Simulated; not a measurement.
These are results of DFT PBE+D3(BJ), scalar-relativistic, plane waves, PAW, not measurements. Settings: cutoff 420 eV, Γ-centred meshes spaced at most about 0.3 Å⁻¹, and about 0.25 Å⁻¹ or finer for metals (2π included), Gaussian smearing. Spin is collinear in cells that carry moments; the others ran without spin or lost their moments.

Each guess is relaxed in cell and atoms at zero pressure, on a coarse mesh first where it starts far from rest and then on a converged one. The steps can't lower the symmetry of the start, but it can rise. Energies are static (0 K, no zero-point motion).

Two unrelaxed guesses for HClF2:

Guess 1.

```cif
data_structure
_symmetry_space_group_name_H-M 'P-3m1'
_symmetry_Int_Tables_number 164
_cell_length_a 3.6283
_cell_length_b 3.6283
_cell_length_c 4.6021
_cell_angle_alpha 90.000
_cell_angle_beta 90.000
_cell_angle_gamma 120.000
_cell_volume 52.47
loop_
_atom_site_label
_atom_site_type_symbol
_atom_site_symmetry_multiplicity
_atom_site_Wyckoff_symbol
_atom_site_fract_x
_atom_site_fract_y
_atom_site_fract_z
_atom_site_occupancy
H1 H 1 a 0.00000 0.00000 0.00000 1
Cl1 Cl 1 b 0.00000 0.00000 0.50000 1
F1 F 2 d 0.33333 0.66667 0.27030 1
```

Guess 2.

```cif
data_structure
_symmetry_space_group_name_H-M 'P-6m2'
_symmetry_Int_Tables_number 187
_cell_length_a 2.8557
_cell_length_b 2.8557
_cell_length_c 7.7618
_cell_angle_alpha 90.000
_cell_angle_beta 90.000
_cell_angle_gamma 120.000
_cell_volume 54.82
loop_
_atom_site_label
_atom_site_type_symbol
_atom_site_symmetry_multiplicity
_atom_site_Wyckoff_symbol
_atom_site_fract_x
_atom_site_fract_y
_atom_site_fract_z
_atom_site_occupancy
H1 H 1 b 0.00000 0.00000 0.50000 1
Cl1 Cl 1 e 0.66667 0.33333 0.00000 1
F1 F 2 i 0.66667 0.33333 0.31000 1
```

Question: Where do they end, and which end is lower?

Answer: Guess 2 ends lower, by 108 meV/atom. Guess 1: P-3m1 at 13.1 Å³/atom → P-3m1 at 11.2 Å³/atom; Guess 2: P-6m2 at 13.7 Å³/atom → P-6m2 at 11.6 Å³/atom. The shortest distance is 1.57 Å (H–Cl) in the end of guess 1 and 1.89 Å (Cl–F) in the end of guess 2. End of guess 1. Conventional cell: a = 4.059 Å, c = 3.142 Å. H is surrounded by 2 Cl at 1.57 Å and 6 F at 2.45 Å; around Cl lie 2 H at 1.57 Å and 6 F at 2.49 Å; F is surrounded by 3 H at 2.45 Å, 3 Cl at 2.49 Å and 6 F at 2.75–2.90 Å. End of guess 2. Conventional cell: a = 2.985 Å, c = 5.992 Å. H has 6 F at 2.05 Å (long contacts); Cl is surrounded by 2 F at 1.89 Å; around F lie 1 Cl at 1.89 Å, 3 H at 2.05 Å and 1 F at 2.22 Å.

Ends held by symmetry can be saddle points. Neither end is the lowest form computed: that has space group P6/mmm (No. 191) and lies 0.73 eV/atom below the better end. With hydrogen, zero-point motion can shift such differences by 10 meV/atom or more. A magnetic state wasn't ruled out in cells without spin, among them P-6m2. Another magnetic order may lie lower. Some structure types and database cells were kept out of the candidates from the start, so a known form may be missing.
